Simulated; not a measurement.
**LaCu2 (AlB2 type): how the settings move a calculation**

Question: which choices in the input matter for LaCu2 (AlB2 type)?

Computed with an electronic-structure code (reference: DFT PBE, scalar-relativistic, plane waves, PAW, unless a step's input says otherwise).

2 further runs of the same task are left out: 1 that didn't finish, 1 set aside as unsound or not needed.

### Step 1. The starting structure

The structure is hexagonal, space group P6/mmm (No. 191). The conventional cell has a = 4.050 Å, b = 4.050 Å, c = 4.385 Å, α = 90.00°, β = 90.00°, γ = 120.00°. Around La (site symmetry 6/mmm) lie 12 Cu at 3.21 Å. Cu (site symmetry -6m2) has 3 Cu at 2.34 Å as nearest neighbours.

As a file:

```cif
data_structure
_symmetry_space_group_name_H-M 'P6/mmm'
_symmetry_Int_Tables_number 191
_cell_length_a 4.0496
_cell_length_b 4.0496
_cell_length_c 4.3847
_cell_angle_alpha 90.000
_cell_angle_beta 90.000
_cell_angle_gamma 120.000
_cell_volume 62.27
loop_
_atom_site_label
_atom_site_type_symbol
_atom_site_symmetry_multiplicity
_atom_site_Wyckoff_symbol
_atom_site_fract_x
_atom_site_fract_y
_atom_site_fract_z
_atom_site_occupancy
La1 La 1 a 0.00000 0.00000 0.00000 1
Cu1 Cu 2 d 0.33333 0.66667 0.50000 1
```

### Step 2. The reference run

Input file input.yaml:

```yaml
crystal:
  lattice:
    - [4.0495818575, 0.0, 0.0]
    - [-2.0247909287, 3.5070407633, 0.0]
    - [0.0, 0.0, 4.3847336072]
  atoms:
    - { symbol: La, position: [0.0, 0.0, 0.0] }
    - { symbol: Cu, position: [0.3333333333, 0.6666666667, 0.5] }
    - { symbol: Cu, position: [0.6666666667, 0.3333333333, 0.5] }
basis:
  ecutwfc: 420
  ecutrho_ratio: 4
kpoints:
  mp_grid: { grid: [8, 8, 6] }
hamiltonian:
  xc: pbe
scf:
  occupations: { method: gaussian, width: 0.05 }
output:
  forces: true
  stress: true
  eigenvalues: true
relax:
  f_tol: 0.015
  max_steps: 40
  cell: { stress_tol: 0.15, fix: [volume] }
```

Launch:

```sh
$ dft run input.yaml --threads 4 --pin off --max-ram 6144MiB --backend cpu --events-out ev --progress --plain --runs-dir out
```

From the output:

```text
[...]
Basis set: ecut = 420 eV, 1203 PW (Γ), exchange–correlation on 60×60×60 points (8 copies of the dense FFT grid, shifted against one another)
[...]
k-points: 40 of 384
[...]
SCF iter   1: F=—  HF=-19500.855158 eV  |F-HF|=—  |Δ(HF+E_count)|=         —  Δρ=4.16e-3  dr2=1.37e-2  ethr=1.77e-3  ⟨swp⟩=4.8  Hψ=4345  notcnv=0
preconditioner: auto → Resta (q_TF=auto, 2.621 Å⁻¹)  ε∞=15.4  [insulator: Δε(μ)=0.070 eV  Ē_g=6.905 eV  σ=0.050 eV  W_gap=0.54  n_scr=20 (ndim 8)  ℏωp=26.2 eV  f_vac=0.000  D(μ)=2.18/eV (n_scr^D=20)  ε∞_Penn≈15.4]
SCF iter   2: F=—  HF=-19500.853037 eV  |F-HF|=—  |Δ(HF+E_count)|=   2.12e-3  Δρ=1.17e-3  dr2=1.97e-3  ethr=2.79e-5  ⟨swp⟩=2.7  Hψ=2625  notcnv=0  defer=35
[...]
relax step   1: F+E_penalty+E_count = -19500.85266076 eV  Δ(F+E_penalty+E_count) = +0.000e0 eV  max|allowed force component| = 6.939e-18 eV/Å  Δτ_max = 0.0000 Å  P = +3.365 GPa  Ω = 62.272 Å³  fix = [volume]  reactions: volume +3.365 GPa  (7 SCF iters, dr2 thr
Basis set: ecut = 420 eV, 1189 PW (Γ), exchange–correlation on 60×60×60 points (8 copies of the dense FFT grid, shifted against one another)
[...]
relax step   2: F+E_penalty+E_count = -19500.97991704 eV  Δ(F+E_penalty+E_count) = -1.273e-1 eV  max|allowed force component| = 1.234e-17 eV/Å  Δτ_max = 0.0000 Å  P = +2.326 GPa  Ω = 62.272 Å³  energy of the carried Pulay correction = -1.396e-4 eV  fix = [volu
Basis set: ecut = 420 eV, 1207 PW (Γ), exchange–correlation on 60×60×60 points (8 copies of the dense FFT grid, shifted against one another)
[...]
relax step   3: F+E_penalty+E_count = -19501.07325372 eV  Δ(F+E_penalty+E_count) = -9.334e-2 eV  max|allowed force component| = 4.318e-17 eV/Å  Δτ_max = 0.0000 Å  P = +1.389 GPa  Ω = 62.272 Å³  energy of the carried Pulay correction = -2.863e-4 eV  fix = [volu
Basis set: ecut = 420 eV, 1195 PW (Γ), exchange–correlation on 60×60×60 points (8 copies of the dense FFT grid, shifted against one another)
[...]
relax step   4: F+E_penalty+E_count = -19501.10898702 eV  Δ(F+E_penalty+E_count) = -3.573e-2 eV  max|allowed force component| = 5.089e-17 eV/Å  Δτ_max = 0.0000 Å  P = +0.243 GPa  Ω = 62.272 Å³  energy of the carried Pulay correction = -4.305e-4 eV  fix = [volu
[...]
relax step   5: F+E_penalty+E_count = -19501.10926880 eV  Δ(F+E_penalty+E_count) = -2.818e-4 eV  max|allowed force component| = 6.630e-17 eV/Å  Δτ_max = 0.0000 Å  P = +0.347 GPa  Ω = 62.272 Å³  energy of the carried Pulay correction = -4.173e-4 eV  fix = [volu
Basis set: ecut = 420 eV, 1207 PW (Γ), exchange–correlation on 60×60×54 points (8 copies of the dense FFT grid, shifted against one another)
[...]
SCF iter   5: F=-19501.111278 eV  HF=-19501.111278 eV  |F-HF|=0.00e0  |Δ(HF+E_count)|=  1.02e-10  Δρ=2.23e-7  dr2=3.57e-11  ethr=1.00e-12  ⟨swp⟩=4.1  Hψ=4304  notcnv=0
[...]
relax step   8: F+E_penalty+E_count = -19501.11127752 eV  Δ(F+E_penalty+E_count) = -5.338e-6 eV  max|allowed force component| = 3.932e-17 eV/Å  Δτ_max = 0.0000 Å  P = +0.399 GPa  Ω = 62.272 Å³  fix = [volume]  reactions: volume +0.399 GPa  stress off target by
[...]
SCF converged after 5 iterations
Free energy (F): -19501.111278 eV
[...]
E sigma→0 (E₀):  -19501.109220 eV
[...]
Fermi energy:    12.939994 eV
[...]
  P = ⅓ Tr σ = 0.3989 GPa (3.989 kbar)
[...]
--- Relaxed structure (6 steps of the walk, 6 accepted, 2 SCFs on fresh bases) ---
[...]
```

Wall time 13 s (4 threads of Arm Neoverse V1, shared host); peak memory 0.44 GiB.

### Step 3. Changing settings: ecutwfc 250 eV, mixing.algorithm msr1, mixing.beta 0.5, mixing.ndim 8

Input file input.yaml:

```yaml
crystal:
  lattice:
    - [4.355545162736, -3.104841169166e-11, 0.0]
    - [-2.177772581341, 3.772012758275, 0.0]
    - [0.0, 0.0, 3.790343195158]
  atoms:
    - { symbol: La, position: [4.403752837648e-35, 2.333934167313e-34, 0.0] }
    - { symbol: Cu, position: [0.3333333333333, 0.6666666666667, 0.5] }
    - { symbol: Cu, position: [0.6666666666667, 0.3333333333333, 0.5] }
basis:
  ecutwfc: "250 eV"
  ecutrho_ratio: 4
kpoints:
  mp_grid: { grid: [8, 8, 6] }
hamiltonian:
  xc: pbe
scf:
  occupations: { method: gaussian, width: 0.05 }
  mixing: { algorithm: msr1, beta: 0.5, ndim: 8 }
output:
  forces: true
  stress: true
  write_density: true
  write_potential: true
  elf: true
  volumetric_format: npy
```

Launch:

```sh
$ dft run input.yaml --threads 4 --pin off --max-ram 6144MiB --backend cpu --events-out ev --progress --plain --runs-dir out
```

Output (excerpt; [...] marks lines left out):

```text
Warning: basis.ecutwfc = 250 eV is below the records' recommended 420 eV, and the density's cutoff is lower with it unless basis.ecutrho_ratio is high enough to keep the records' density cutoff: compare with a run at a higher cutoff
Warning: basis.ecutrho_ratio = 4 (ecutrho = 1000 eV) is below the records' recommended 1680 eV
Warning: RAYON_NUM_THREADS=4 ignored (pool sized by the plan → 4); use --threads N
[...]
Pseudopotentials: kind: paw
Pseudopotential: La, paw, valence charge 11, recommended cutoff 420 eV (normal), La.paw
Pseudopotential: Cu, paw, valence charge 19, recommended cutoff 420 eV (normal), Cu.paw
Functional definition: PBE
[...]
Crystal: 3 atoms, lattice volume = 62.272 Å³
Basis set: ecut = 250 eV, 573 PW (Γ), exchange–correlation on 48×48×40 points (8 copies of the dense FFT grid, shifted against one another)
Bands: 30, of which v1, the nominal top of the filled ones, is band 25 counted from 1 (24 counted from 0)
Symmetry: 24 space group operations
Space group: P6/mmm (ITA 191), of the structure as read, at distance tolerance 4.0e-5 Å
k-points: 40 of 384
[...]
SCF iter   1: F=—  HF=-19496.427718 eV  |F-HF|=—  |Δ(HF+E_count)|=         —  Δρ=3.39e-2  dr2=2.94e-1  ethr=1.77e-3  ⟨swp⟩=4.5  Hψ=3988  notcnv=0
[...]
SCF iter   9: F=-19495.897513 eV  HF=-19495.897513 eV  |F-HF|=2.18e-11  |Δ(HF+E_count)|=   2.45e-8  Δρ=1.53e-6  dr2=1.61e-9  ethr=2.04e-10  ⟨swp⟩=10.7  Hψ=7569  notcnv=0
[...]
SCF converged after 9 iterations
Free energy (F): -19495.897513 eV
[...]
E sigma→0 (E₀):  -19495.896188 eV
Entropy (-TS):   -0.002648 eV (-0.883 meV/atom)
Fermi energy:    12.862175 eV
[...]
--- Forces (eV/Å), atoms counted from 1 ---
  atom   1  La    -0.00000000    -0.00000000     0.00000000
  atom   2  Cu     0.00000000    -0.00000000     0.00000000
  atom   3  Cu    -0.00000000     0.00000000     0.00000000
[...]
--- Stress (GPa, compression-positive) ---
        0.839807       0.000000       0.000000
        0.000000       0.839807       0.000000
        0.000000       0.000000       0.039389
  P = ⅓ Tr σ = 0.5730 GPa (5.730 kbar)
--- Band table (eV; the first three rows and the last of 40) ---
[...]
```

Run time: 0.96 s. Hardware: 4 threads of Arm Neoverse V1, shared host; peak memory 0.35 GiB.

Changing the cutoff and mixing moves the energy by +1.74 eV/atom. The lower cutoff gives the higher energy: the smaller basis describes the state less well. The log warns that the cutoff is under what these potentials recommend, so the shift is basis error. These settings are too coarse to quote as the system's properties.

### Step 4. Changed: dispersion d3bj, scf.algorithm density_mixing, chi_scale 0.0

Input file input.yaml:

```yaml
crystal:
  lattice:
    - [4.355545162736, -3.104841169166e-11, 0.0]
    - [-2.177772581341, 3.772012758275, 0.0]
    - [0.0, 0.0, 3.790343195158]
  atoms:
    - { symbol: La, position: [4.403752837648e-35, 2.333934167313e-34, 0.0] }
    - { symbol: Cu, position: [0.3333333333333, 0.6666666666667, 0.5] }
    - { symbol: Cu, position: [0.6666666666667, 0.3333333333333, 0.5] }
basis:
  ecutwfc: 420
  ecutrho_ratio: 4
kpoints:
  mp_grid: { grid: [8, 8, 6] }
hamiltonian:
  xc: pbe
  dispersion: d3bj
scf:
  occupations: { method: gaussian, width: 0.05 }
  algorithm: density_mixing
  initial_density: { chi_scale: 0.0 }
output:
  forces: true
  stress: true
  write_density: true
  write_potential: true
  elf: true
  volumetric_format: npy
```

Launch:

```sh
$ dft run input.yaml --threads 4 --pin off --max-ram 6144MiB --backend cpu --events-out ev --progress --plain --runs-dir out
```

Output (excerpt; [...] marks lines left out):

```text
Warning: RAYON_NUM_THREADS=4 ignored (pool sized by the plan → 4); use --threads N
[...]
[... 4 set-up lines as earlier in the session ...]
[...]
Crystal: 3 atoms, lattice volume = 62.272 Å³
Basis set: ecut = 420 eV, 1207 PW (Γ), exchange–correlation on 60×60×54 points (8 copies of the dense FFT grid, shifted against one another)
Bands: 30, of which v1, the nominal top of the filled ones, is band 25 counted from 1 (24 counted from 0)
[... 2 set-up lines as earlier in the session ...]
k-points: 40 of 384
[...]
SCF iter   1: F=—  HF=-19506.113552 eV  |F-HF|=—  |Δ(HF+E_count)|=         —  Δρ=3.07e-1  dr2=4.42e1  ethr=3.10e-3  ⟨swp⟩=4.2  Hψ=3977  notcnv=0
[...]
SCF iter   9: F=-19502.460835 eV  HF=-19502.460835 eV  |F-HF|=3.53e-9  |Δ(HF+E_count)|=   9.31e-8  Δρ=3.72e-6  dr2=8.25e-9  ethr=2.04e-10  ⟨swp⟩=13.1  Hψ=8620  notcnv=0
[...]
SCF converged after 9 iterations
Free energy (F): -19502.460835 eV
[...]
E sigma→0 (E₀):  -19502.458777 eV
Entropy (-TS):   -0.004115 eV (-1.372 meV/atom)
Fermi energy:    12.940002 eV
[...]
--- Forces (eV/Å), atoms counted from 1 ---
  atom   1  La    -0.00000000     0.00000000     0.00000000
  atom   2  Cu    -0.00000000    -0.00000000     0.00000000
  atom   3  Cu     0.00000000     0.00000000     0.00000000
[...]
--- Stress (GPa, compression-positive) ---
       -3.187622       0.000000       0.000000
        0.000000      -3.187622       0.000000
        0.000000       0.000000      -3.258488
  P = ⅓ Tr σ = -3.2112 GPa (-32.112 kbar)
--- Band table (eV; the first three rows and the last of 40) ---
[...]
```

Wall time 2 s (4 threads of Arm Neoverse V1, shared host); peak memory 0.4 GiB.

The energy moves by -449.9 meV/atom, nearly all of it the dispersion term itself (-449.9 meV/atom); that offset belongs to the model and is no gain or loss of stability; the pressure goes from 0.4 to -3.2 GPa.

### Step 5. Changed: hubbard.sites [{species: La, l: f, u_eff: 2.0}], hubbard.double_counting fll, scf.algorithm density_mixing

Input file input.yaml:

```yaml
crystal:
  lattice:
    - [4.355545162736, -3.104841169166e-11, 0.0]
    - [-2.177772581341, 3.772012758275, 0.0]
    - [0.0, 0.0, 3.790343195158]
  atoms:
    - { symbol: La, position: [4.403752837648e-35, 2.333934167313e-34, 0.0] }
    - { symbol: Cu, position: [0.3333333333333, 0.6666666666667, 0.5] }
    - { symbol: Cu, position: [0.6666666666667, 0.3333333333333, 0.5] }
basis:
  ecutwfc: 420
  ecutrho_ratio: 4
kpoints:
  mp_grid: { grid: [8, 8, 6] }
hamiltonian:
  xc: pbe
  hubbard: { sites: [{ species: La, l: f, u_eff: 2.0 }], double_counting: fll }
scf:
  occupations: { method: gaussian, width: 0.05 }
  algorithm: density_mixing
output:
  forces: true
  stress: true
  write_density: true
  write_potential: true
  elf: true
  volumetric_format: npy
```

Launch:

```sh
$ dft run input.yaml --threads 4 --pin off --max-ram 6144MiB --backend cpu --events-out ev --progress --plain --runs-dir out
```

Output (excerpt; [...] marks lines left out):

```text
Warning: RAYON_NUM_THREADS=4 ignored (pool sized by the plan → 4); use --threads N
La: projections on atomic orbitals take those of the free atom [Kr 4d10] 4f0 5s2 5p6 5d1 6s2, of charge +0.00 (hamiltonian.pseudopotentials.projection_atoms); the dataset's partial waves leave at most 1.9e-5 of an orbital's norm unspanned inside its sphere
Cu: projections on atomic orbitals take those of the free atom [Ne] 3s2 3p6 3d10 4s1, of charge +0.00 (hamiltonian.pseudopotentials.projection_atoms); the dataset's partial waves leave at most 2.0e-6 of an orbital's norm unspanned inside its sphere
[...]
[... 4 set-up lines as earlier in the session ...]
[...]
Crystal: 3 atoms, lattice volume = 62.272 Å³
[...]
k-points: 40 of 384
[...]
SCF iter   1: F=—  HF=-19516.145821 eV  |F-HF|=—  |Δ(HF+E_count)|=         —  Δρ=8.67e-1  dr2=4.58e2  ethr=3.10e-3  ⟨swp⟩=4.2  Hψ=3950  notcnv=0
[...]
SCF iter  13: F=-19500.963851 eV  HF=-19500.963851 eV  |F-HF|=4.84e-9  |Δ(HF+E_count)|=   2.14e-8  Δρ=3.19e-6  dr2=4.85e-9  ethr=2.04e-10  ⟨swp⟩=15.2  Hψ=10161  notcnv=0
[...]
SCF converged after 13 iterations
Free energy (F): -19500.963851 eV
[...]
E sigma→0 (E₀):  -19500.962146 eV
Entropy (-TS):   -0.003411 eV (-1.137 meV/atom)
Fermi energy:    12.989211 eV
[...]
--- Forces (eV/Å), atoms counted from 1 ---
  atom   1  La    -0.00000000    -0.00000000     0.00000000
  atom   2  Cu    -0.00000000    -0.00000000     0.00000000
  atom   3  Cu     0.00000000     0.00000000     0.00000000
[...]
--- Stress (GPa, compression-positive) ---
        0.743417       0.000000       0.000000
        0.000000       0.743417       0.000000
        0.000000       0.000000       0.991146
  P = ⅓ Tr σ = 0.8260 GPa (8.260 kbar)
--- Band table (eV; the first three rows and the last of 40) ---
[...]
Occupation matrices written to <dir>
```

Wall time 3.4 s (4 threads of Arm Neoverse V1, shared host); peak memory 0.48 GiB.

Changing the Hubbard U and solver moves the energy by +49.1 meV/atom, and the pressure goes from 0.4 to 0.8 GPa. The U term adds an energy of its own, so the shift says nothing about which run is better.

### Step 6. Comparison

| run | ending | energy change | pressure (GPa) | gap (eV) | force (eV/Å) | cycles | time |
| --- | --- | --- | --- | --- | --- | --- | --- |
| reference | converged | 0 | 0.4 | 0.00 | 0.00 | - | 13 s |
| 1: ecutwfc 250 eV, mixing.algorithm msr1, mixing.beta 0.5, mixing.ndim 8 | converged | +1.74 eV/atom | 0.6 | 0.00 | 0.00 | 9 | 0.96 s |
| 2: dispersion d3bj, scf.algorithm density_mixing, chi_scale 0.0 | converged | -449.9 meV/atom (offset of the dispersion model) | -3.2 | 0.00 | 0.00 | 9 | 2 s |
| 3: hubbard.sites [{species: La, l: f, u_eff: 2.0}], hubbard.double_counting fll, scf.algorithm density_mixing | converged | +49.1 meV/atom (U changed: no physical gain or loss) | 0.8 | 0.00 | 0.00 | 13 | 3.4 s |

Times don't compare one to one where runs were asked for different outputs or read a saved state (see the inputs); cycles may leave out searches for a lower state.

What this shows: «ecutwfc 250 eV, mixing.algorithm msr1, mixing.beta 0.5, mixing.ndim 8» moves the energy by +1.74 eV/atom. Run 1 ran under the cutoff that the potentials recommend, as the log warns, so basis error is mixed into its values. A changed U is a change of model: its shifts are not errors of convergence. Of the variants the dearest is «hubbard.sites [{species: La, l: f, u_eff: 2.0}], hubbard.double_counting fll, scf.algorithm density_mixing» (3.4 s), the cheapest «ecutwfc 250 eV, mixing.algorithm msr1, mixing.beta 0.5, mixing.ndim 8» (0.96 s), on a shared host.
